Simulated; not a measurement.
# Forms of HfSi₅: one energy to predict

Method: DFT PBE, scalar-relativistic, plane waves, PAW. Settings: cutoff 420 eV, Γ-centred meshes spaced at most about 0.3 Å⁻¹, and about 0.25 Å⁻¹ or finer for metals (2π included), Gaussian smearing. No spin polarisation.

All energies are static (0 K, no zero-point motion). Rows are sorted by volume; energies count from the lowest form computed. Coordination counts Si atoms around Hf (those within 1.25 times the shortest such distance or 1.15 times the sum of covalent radii; a plus sign parts nearer from farther groups).

```csv
row,form,source,atoms,coordination,V (Å³/atom),gap on mesh (eV),ΔE (meV/atom)
1,F-43m,invented,6,Hf 16,15.0,0,1
2,"CaCu5 type, P6/mmm",invented,6,Hf 6+12,15.5,0,?
3,P-6m2,invented,6,Hf 6+2,17.5,0,0
4,P6/mmm,invented,6,Hf 6,17.6,0,366
5,I4/mmm,invented,6,Hf 8+4,18.4,0,202
```

The cell of row 2:

Space group P6/mmm (No. 191). a = 5.012 Å, b = 5.012 Å, c = 4.285 Å, α = 90.00°, β = 90.00°, γ = 120.00°
```json
{"atom": "Hf", "site": "1a", "symmetry": "6/mmm", "x": "0.0000", "y": "0.0000", "z": "0.0000"}
{"atom": "Si", "site": "3g", "symmetry": "mmm", "x": "0.5000", "y": "0.0000", "z": "0.5000"}
{"atom": "Si", "site": "2c", "symmetry": "-6m2", "x": "0.3333", "y": "0.6667", "z": "0.0000"}
```

Question: How far above the lowest form does the open row lie?

Answer: 204 meV/atom, which puts it level, within the accuracy, with row 5 and below row 4. Counting Si atoms around Hf, row 2 has Hf 6+12 and the lowest form (row 3) has Hf 6+2. Row 2 holds Si–Si bonds in all directions (shortest 2.51 Å); the lowest form (row 3) holds Si–Si nets (shortest 2.39 Å).

An observed structure of this formula, if there is one, may be missing.

For metals, differences of a few meV/atom aren't resolved. These runs have no spin–orbit coupling, which can matter for Hf. Cells relaxed within their symmetry can be saddle points. Some types were kept out of the candidates beforehand, so the set may lack a known form.
